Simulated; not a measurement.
The guess for Si3C4 was made by a generator: species swapped into a database cell of Cr3Te4 (C2/m, No. 12), with Si on the Cr sites and C on the Te sites. Lengths were set from tabulated atomic sizes, so they are only a guess.

```cif
data_structure
_symmetry_space_group_name_H-M 'P 1'
_symmetry_Int_Tables_number 1
_cell_length_a 3.3186
_cell_length_b 3.3186
_cell_length_c 10.4133
_cell_angle_alpha 90.223
_cell_angle_beta 90.223
_cell_angle_gamma 60.003
_cell_volume 99.32
loop_
_atom_site_label
_atom_site_type_symbol
_atom_site_fract_x
_atom_site_fract_y
_atom_site_fract_z
_atom_site_occupancy
Si1 Si 0.00000 0.00000 0.50000 1
Si2 Si 0.99817 0.99817 0.24408 1
Si3 Si 0.00183 0.00183 0.75592 1
C1 C 0.66375 0.66375 0.13479 1
C2 C 0.66797 0.66797 0.62528 1
C3 C 0.33625 0.33625 0.86521 1
C4 C 0.33203 0.33203 0.37472 1
```

These are results of DFT PBE, scalar-relativistic, plane waves, PAW, not measurements. Cutoff 420 eV, Gaussian smearing, Γ-centred meshes. Cell and atoms relax first on a coarse mesh, the cell is then made exact in the group found at 0.06 to 0.08 Å, and last on a converged mesh; the steps can't lower the symmetry of their start. No spin polarisation.

A guess keeps its type if space group and coordination stay and the shape of the cell changes little (axis ratios within about 15 %, angles within 6°); the volume may change.

Problem. Will the relaxed cell still be of the starting type?

Solution. It doesn't keep its type. The symmetry goes from C2/m (No. 12) to P-3m1 (No. 164). The volume per atom shrinks by 30.0 %, from 14.2 to 9.9 Å³. The shortest distance goes from 2.23 Å (Si–C) to 1.53 Å (C–C). Counting neighbours within 15 % of an atom's shortest distance, the start has C 3/6, Si 6 and the end C 1/4, Si 4/6. In detail, at the end around Si on a site of symmetry -3m lie 6 C at 2.04 Å; Si on a site of symmetry 3m has 4 C at 1.83–1.90 Å; C on its first site is surrounded by 1 C at 1.53 Å and 3 Si at 1.90 Å; 1 more site not described.

```cif
data_structure
_symmetry_space_group_name_H-M 'P-3m1'
_symmetry_Int_Tables_number 164
_cell_length_a 3.0042
_cell_length_b 3.0042
_cell_length_c 8.8932
_cell_angle_alpha 90.000
_cell_angle_beta 90.000
_cell_angle_gamma 120.000
_cell_volume 69.51
loop_
_atom_site_label
_atom_site_type_symbol
_atom_site_symmetry_multiplicity
_atom_site_Wyckoff_symbol
_atom_site_fract_x
_atom_site_fract_y
_atom_site_fract_z
_atom_site_occupancy
Si1 Si 1 b 0.00000 0.00000 0.50000 1
Si2 Si 2 d 0.66667 0.33333 0.17271 1
C1 C 2 c 0.00000 0.00000 0.08587 1
C2 C 2 d 0.33333 0.66667 0.62166 1
```

The zero of energy is the elements' standard structures at the same level; no fitted shifts are applied.

Problem. At what energy does it end?

Solution. +0.44 eV/atom. A positive value: parting into the elements would lower its energy.

The last run used a 12×12×4 mesh (in the run's order of axes) for its 7-atom cell and Gaussian smearing of 0.10 eV. The reference form of C is held partly by dispersion forces, which this level lacks. Symmetry constrained the relaxation, so the result can be a saddle point. Another cell of the same search, in R3m, lies 0.39 eV/atom lower, so this cell isn't the stable form at this level.

In counts of neighbours, a slash parts the counts of unlike sites.

Run times: 6 of the runs behind this (inputs of 7 to 14 atoms; 1 unconverged or failed) lasted 10 s to 10 min of wall time each (median 36 s), on one thread of AMD EPYC 7R43 (Zen 3). For example: PBE single point (2 runs, 7 atoms), 10 to 11 s each; PBE cell relaxation (3 runs, 7 to 14 atoms), 14 s to 10 min each. Launch command: `dft run input.yaml --threads 1 --pin off --max-ram 2560MiB --backend cpu --events-out ev --progress --plain --runs-dir out`. Each time covers all that its run computed. The hosts were shared with other jobs. The program was a development build.
